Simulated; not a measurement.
## Gaps and volumes of ordered (Al,Ga)N (zincblende)

Small ordered supercells, each relaxed with r2SCAN in a plane-wave code; x is the share of Ga. They stand for particular orderings, not for the random alloy. All cells are spin-unpolarised, without nuclear motion, and some may be hypothetical.

- Al3GaN4 (R3m, 8 atoms): space group R3m (No. 160), trigonal; conventional cell a = 3.113 Å, c = 30.504 Å, 10.66 Å³ an atom. Al is surrounded by 4 N at 1.88–1.90 Å; Al is surrounded by 4 N at 1.89–1.90 Å; Ga is surrounded by 4 N at 1.93–1.96 Å; N is surrounded by 4 Al at 1.89–1.90 Å; N is surrounded by 3 Al at 1.90 Å and 1 Ga at 1.96 Å; N is surrounded by 1 Al at 1.88 Å and 3 Ga at 1.93 Å.
- Al3GaN4 (Pmm2, 8 atoms): it is orthorhombic, Pmm2 (No. 25); a = 3.113 Å, b = 6.226 Å, c = 4.399 Å in the conventional setting, 10.66 Å³ an atom. Al has 4 N at 1.89–1.90 Å; N has 3 Al at 1.89 Å and 1 Ga at 1.95 Å; N has 4 Al at 1.90 Å; Ga has 4 N at 1.94–1.95 Å; N has 2 Al at 1.89 Å and 2 Ga at 1.94 Å.
- AlGaN2 (R3m, 4 atoms): the symmetry is R3m (No. 160, trigonal); conventional cell a = 3.135 Å, c = 15.360 Å, 10.90 Å³ an atom. Around Al lie 4 N at 1.88–1.91 Å; around Ga lie 4 N at 1.93–1.96 Å; around N lie 3 Al at 1.91 Å and 1 Ga at 1.96 Å; around N lie 1 Al at 1.88 Å and 3 Ga at 1.93 Å.
- AlGaN2 (P-4m2, 8 atoms): space group P-4m2 (No. 115), tetragonal; conventional cell a = 3.138 Å, c = 8.851 Å, 10.89 Å³ an atom. Around Al lie 4 N at 1.89–1.90 Å; around N lie 4 Al at 1.90 Å; around N lie 2 Al at 1.89 Å and 2 Ga at 1.95 Å; around Ga lie 4 N at 1.94–1.95 Å; around N lie 4 Ga at 1.94 Å.
- AlGa3N4 (R3m, 8 atoms): the symmetry is R3m (No. 160, trigonal); a = 3.158 Å, c = 30.948 Å in the conventional setting, 11.14 Å³ an atom. Around Al lie 4 N at 1.88–1.92 Å; around Ga lie 4 N at 1.94–1.96 Å; around Ga lie 4 N at 1.94–1.95 Å; around N lie 3 Al at 1.92 Å and 1 Ga at 1.96 Å; around N lie 4 Ga at 1.94–1.95 Å; around N lie 1 Al at 1.88 Å and 3 Ga at 1.94 Å.
- AlGa3N4 (P-43m, 8 atoms): the symmetry is P-43m (No. 215, cubic); conventional cell a = 4.465 Å, 11.13 Å³ an atom. Around Al lie 4 N at 1.89 Å; around N lie 1 Al at 1.89 Å and 3 Ga at 1.95 Å; around Ga lie 4 N at 1.95 Å.

The end members (d direct, i indirect):
```csv
cell,x,volume (Å³/atom),"gap, PBE (eV)","gap, r2SCAN (eV)","gap, HSE06 (eV)"
AlN (zincblende),0,10.43,3.33 i (Γ → X),3.94 i (Γ → X),4.55 i (Γ → X)
GaN (zincblende),1,11.37,1.76 d (Γ),2.17 d (Γ),3.01 d (Γ)
```

Q: Estimate the gaps of Al3GaN4 (Pmm2, 8 atoms), x = 0.250, and set its volume against the straight line.

A: 10.66 Å³ an atom (-0.1 % from the straight line); PBE 3.23 i (Y → X), r2SCAN 3.78 i (Y → X) eV.

Q: Estimate the gaps of AlGaN2 (R3m, 4 atoms), x = 0.500, and set its volume against the straight line.

A: 10.90 Å³ an atom (0.0 % from the straight line); PBE 2.71 d (Γ), r2SCAN 3.21 d (Γ), HSE06 4.01 d (Γ) eV.

Q: Estimate the gaps of AlGa3N4 (P-43m, 8 atoms), x = 0.750, and set its volume against the straight line.

A: 11.13 Å³ an atom (-0.1 % from the straight line); PBE 2.36 d (Γ), r2SCAN 2.82 d (Γ), HSE06 3.63 d (Γ) eV.

Q: Estimate the gaps of AlGa3N4 (R3m, 8 atoms), x = 0.750, and set its volume against the straight line.

A: 11.14 Å³ an atom (0.0 % from the straight line); PBE 2.17 d (Γ), r2SCAN 2.62 d (Γ), HSE06 3.44 d (Γ) eV.

The meshes of the hybrids are coarse, so their gaps aren't converged to the digits shown.

Timing: 42 timed runs behind this (inputs of 2 to 8 atoms) needed 0.28 s to 2.9 min of wall time each (median 14 s), on 2 to 8 threads of various AMD EPYC, Arm Neoverse and Intel Xeon processors (where recorded), plus one NVIDIA H100 GPU for 2 of the runs. For example: PBE band structure (8 runs), 0.28 to 18 s each on 2 to 8 threads; r2SCAN single point (8 runs), 0.4 to 28 s each on 2 to 8 threads; r2SCAN relaxation (8 runs), 1.3 to 88 s each on 2 to 8 threads; PBE relaxation (8 runs), 1.4 s to 1.7 min each on 2 to 8 threads; HSE06 single point (7 runs), 6.2 s to 2.9 min each on 2 to 8 threads, plus one NVIDIA H100 GPU for 2 of the runs. Each time covers all that its run computed. Some hosts were shared, and the program was a development build.
